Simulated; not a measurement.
Level of theory: DFT PBE, scalar-relativistic, plane waves, PAW. All cells share a 420 eV cutoff and Γ-centred k meshes spaced about 0.3 Å⁻¹ or finer (0.25 for metals, 2π included). No spin polarisation.

All energies are static (0 K, no zero-point motion).

Two forms of ZnCd3Se2S2 were relaxed alike.

A.

```cif
data_structure
_symmetry_space_group_name_H-M 'P-4m2'
_symmetry_Int_Tables_number 115
_cell_length_a 4.1934
_cell_length_b 4.1934
_cell_length_c 11.9462
_cell_angle_alpha 90.000
_cell_angle_beta 90.000
_cell_angle_gamma 90.000
_cell_volume 210.07
loop_
_atom_site_label
_atom_site_type_symbol
_atom_site_symmetry_multiplicity
_atom_site_Wyckoff_symbol
_atom_site_fract_x
_atom_site_fract_y
_atom_site_fract_z
_atom_site_occupancy
Zn1 Zn 1 a 0.00000 0.00000 0.00000 1
Cd1 Cd 2 f 0.50000 0.50000 0.74829 1
Cd2 Cd 1 d 0.00000 0.00000 0.50000 1
Se1 Se 2 g 0.00000 0.50000 0.11441 1
S1 S 2 g 0.00000 0.50000 0.62407 1
```

B.

```cif
data_structure
_symmetry_space_group_name_H-M 'Cmm2'
_symmetry_Int_Tables_number 35
_cell_length_a 8.3705
_cell_length_b 8.4278
_cell_length_c 5.9405
_cell_angle_alpha 90.000
_cell_angle_beta 90.000
_cell_angle_gamma 90.000
_cell_volume 419.08
loop_
_atom_site_label
_atom_site_type_symbol
_atom_site_symmetry_multiplicity
_atom_site_Wyckoff_symbol
_atom_site_fract_x
_atom_site_fract_y
_atom_site_fract_z
_atom_site_occupancy
Zn1 Zn 2 a 0.00000 0.00000 0.98450 1
Cd1 Cd 4 c 0.25000 0.75000 0.51292 1
Cd2 Cd 2 b 0.50000 0.00000 0.99206 1
Se1 Se 4 e 0.50000 0.26296 0.23691 1
S1 S 4 d 0.23759 0.00000 0.76189 1
```

Problem. Which arrangement of the elements on these sites is preferred, and by what margin?

Solution. They are level within the accuracy (2 meV/atom apart, with B the lower in these runs). The two share one framework of sites and differ in which element sits where. A has space group P-4m2 (No. 115), 26.3 Å³/atom and a gap of 0.81 eV on its mesh; B has space group Cmm2 (No. 35), 26.2 Å³/atom and a gap of 0.82 eV. Counting S or Se atoms around Cd and Zn (for each partner element, those within 1.25 times its shortest distance or 1.15 times the sum of covalent radii, where it is the nearest in units of that sum or under 1.3), A and B both have Zn 4, Cd 4. In A, around Zn lie 4 Se at 2.50 Å; Cd on a site of symmetry 2mm is surrounded by 2 S at 2.57 Å and 2 Se at 2.66 Å; around Se lie 2 Zn at 2.50 Å and 2 Cd at 2.66 Å; S is surrounded by 4 Cd at 2.57 Å; 1 more site not described. In B, around Zn lie 2 S at 2.39 Å and 2 Se at 2.50 Å; around Cd on a site of symmetry 2 lie 2 S at 2.58 Å and 2 Se at 2.66 Å; around Se lie 1 Zn at 2.50 Å and 3 Cd at 2.65–2.66 Å; S has 1 Zn at 2.39 Å and 3 Cd at 2.58–2.59 Å; 1 more site not described. Both come from trial cells of a structure search, whose lowest cell (Pmn2_1, 26.2 Å³/atom) lies 10 meV/atom below the lower of the two.

Kohn–Sham gaps at this level usually fall short of measured ones. With atoms moved at random, B came back. A had no clear such test and can be a saddle point.

Cost: 3 of the runs behind this (PBE cell relaxation; inputs of 8 to 16 atoms) needed 72 s to 6.1 min of wall time each, on one thread of Intel Xeon 6975P-C (Granite Rapids). Launch command: `dft run input.yaml --threads 1 --pin off --max-ram 2560MiB --backend cpu --events-out ev --progress --plain --runs-dir out`. The hosts were shared with other jobs. The program was a development build.
